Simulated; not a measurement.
An ordered 4-atom cell of ZnCdSe2 on the wurtzite lattice, 4 atoms and 64 valence electrons in a cell of about 103 Å³, was run 8 times in a PAW code, each time on 2 threads of Arm Neoverse N1, with other jobs on the host.

| run | k mesh | irreducible k | cutoff (eV) | plane waves | bands | SCF iterations | wall time | peak host memory (GiB) |
| --- | --- | --- | --- | --- | --- | --- | --- | --- |
| relaxation, PBE | 6×6×4 | 24 | 420 | 2057 | 39 | 42 | ? | ? |
| relaxation, r2SCAN | 6×6×4 | 24 | 500 | 2599 | 39 | 33 | 90 s | 0.62 |
| bands, PBE | 12×12×4 | 69 | 420 | 1985 | 37 | 7 | 42 s | 0.55 |
| single point, r2SCAN | 12×12×4 | 69 | 500 | 2599 | 37 | 8 | 73 s | 0.68 |
| single point, HSE06 | 6×6×4 | 24 | 420 | 1985 | 37 | 19 | 7.5 min | 1.8 |
| single point, PBE+SOC | 12×12×4 | 69 | 420 | 1985 | 74 | 11 | ? | ? |
| G0W0, PBE, 307 empty bands, 120 eV | 6×6×2 | 14 | 420 | 1985 | 39 | 7 | ? | ? |
| single point, PBE0 | 6×6×4 | 24 | 420 | 1985 | 37 | 18 | ? | ? |

Question: What time and memory did the runs marked ? need?

Answer:

| run | wall time | peak host memory (GiB) |
| --- | --- | --- |
| single point, PBE+SOC | 2.9 min | 1.2 |
| single point, PBE0 | 7.8 min | 1.8 |
| G0W0, PBE, 307 empty bands, 120 eV | 18 min | 1.1 |
| relaxation, PBE | 41 s | 0.41 |

Only the levels marked +SOC include spin-orbit coupling.

With a shallow d shell on the cation, G0W0 converges slowly in bands and cutoff, so these values are in doubt.
